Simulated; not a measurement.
# Ge: from pressures at one cell to lattice constants

```
Ge
1.0
     2.71207    0.00000    0.00000
     0.00000    2.71207    0.00000
     0.00000    0.00000    2.71207
Ge
1
Cartesian
  0.0000 0.0000 0.0000
```

The cell was built from the sc type and relaxed in the same program, and has space group Pm-3m; it needn't be a known or the stable phase.

All-electron LAPW, scalar-relativistic.

Sampling and basis: a Γ-centred 13×13×13 k mesh, Fermi–Dirac smearing of 0.05 eV, basis error target 0.25 meV/atom, no spin polarisation.

With PBE, a Birch–Murnaghan fit over five volumes gives V0 = 19.96 Å³/atom, B0 = 67.4 GPa and B0′ = 4.63. At the listed cell (19.95 Å³/atom) the functionals give these pressures:

```tsv
functional	P (GPa)
PBE	0.03
LDA	-5.11
PBEsol	-3.39
r²SCAN	-2.55
```

(1) Taking the stiffness at this cell, B = B0 + B0′P = 67.5 GPa, to hold for all functionals, estimate each one's zero-pressure volume for this shape.

(2) A second r²SCAN run at V/V(cell) = 1.04 gives -4.89 GPa. Use both r²SCAN points to improve its estimate.

Answers

(1) Murnaghan's form from the cell, V0 = V (1 − B0′P/B)^(−1/B0′), gives LDA 18.70, PBEsol 19.07, r²SCAN 19.27 Å³/atom, against 19.96 for PBE; in length, LDA -2.2 %, PBEsol -1.5 %, r²SCAN -1.2 % from PBE. Each functional's own stiffness differs, by 20 to 30 % at times, and the shifts of volume are uncertain by as much.

(2) The mean modulus over that step is −ΔP/Δln V = 60 GPa. A Murnaghan curve with the same B0′ through both points has B0 = 77 GPa and V0 = 19.25 Å³/atom, which confirms the first estimate of 19.27.

Cost: 9 timed runs behind this took 6.3 to 9.5 s of wall time each (median 7.2 s), on one thread (processor not recorded). Launch command of the longest: `dft run input.yaml --threads 1 --pin off --max-ram 2048MiB --backend cpu --events-out ev --progress --plain --runs-dir out`. The program was a development build.
